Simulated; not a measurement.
The system is CuO.

```xyz
4
Lattice="3.1795 0.0000 0.0000 -1.5898 2.7536 0.0000 0.0000 0.0000 4.4315" Properties=species:S:1:pos:R:3 pbc="T T T"
Cu    0.0000    0.0000    0.0000
Cu    0.0000    0.0000    2.2157
O     0.0000    1.8357    1.1079
O     1.5898    0.9179    3.3236
```

Measurements of this composition are mostly on another form, of space group No. 15.

Program: an electronic-structure code. Alike in all runs: potentials or basis built-in PAW; no spin polarisation; cell as given; smearing fermi-dirac 0.05 eV. Hardware: 2 threads of Intel(R) Xeon(R) Platinum 8259CL CPU @ 2.50GHz (Skylake/Cascade Lake) (shared host).

Problem. Order these runs on this cell by their wall time, lowest first.
A. task band structure; level r2SCAN+U; U Cu d U = 4.5 eV; k mesh 10 × 10 × 6; cutoff (eV) 500; points for each segment of the path 14; hubbard projectors ortho-atomic (the default); double counting fll (the default); mesh quality not flagged
B. task single point; level PBE; k mesh 6 × 6 × 4; cutoff (eV) 420; mesh quality coarse
C. task band structure; level PBEsol; k mesh 10 × 10 × 6; cutoff (eV) 420; points for each segment of the path 14; mesh quality not flagged

Solution. B (1.4 s), C (6.5 s), A (18 s).

Caveats: some runs use coarse meshes; the run has no spin polarisation; U without spin polarisation on a metal has little footing (some runs).
